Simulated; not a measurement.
**Kick test of a cell of LiGeN**

It was reached by relaxing an invented guess, and it needn't be the stable form of this composition.

All numbers below come from DFT PBE, scalar-relativistic, plane waves, PAW. Cutoff 420 eV; k points 12×12×6 on the computed 3-atom cell (Γ-centred); Gaussian smearing, width 0.02 eV; no spin polarisation.

The cell below (3 atoms, space group P3m1 (No. 156)) is relaxed within its symmetry.

```xyz
3
Lattice="3.0127 0.0000 0.0000 -1.5063 2.6091 0.0000 0.0000 0.0000 4.7335" Properties=species:S:1:pos:R:3 pbc="T T T"
Li    1.5063    0.8697    1.2130
Ge    0.0000    0.0000    3.6770
N     0.0000    1.7394    4.6828
```

For the test a repeat of it with 6 atoms (edges 3.01, 3.01, 9.47 Å) was strained at random (σ = 1.5 % a component), the atoms were moved at random (σ = 0.15 Å), and all was relaxed again on a coarse 6×6×2 mesh (in the run’s order of axes) with 0.10 eV smearing, with no symmetry imposed.

Question: What happens?

Answer: It returns, within 1 meV/atom of the unmoved cell on that mesh and with the same symmetry when read at 0.1 Å (P1 at 0.01 Å, so small strains and shifts remain). No instability shows in this cell; modes of other wave vectors, which need another repeat, aren't tested.

Wall-clock times, where recorded: PBE single point (6 atoms), 2.5 s; PBE cell relaxation (2 runs, 3 to 6 atoms), 18 to 52 s each. They ran on one thread of Intel Xeon Platinum 8259CL (Skylake/Cascade Lake). The times give a sense of scale, and aren't a controlled comparison. The hosts were shared, and the program was a development build.
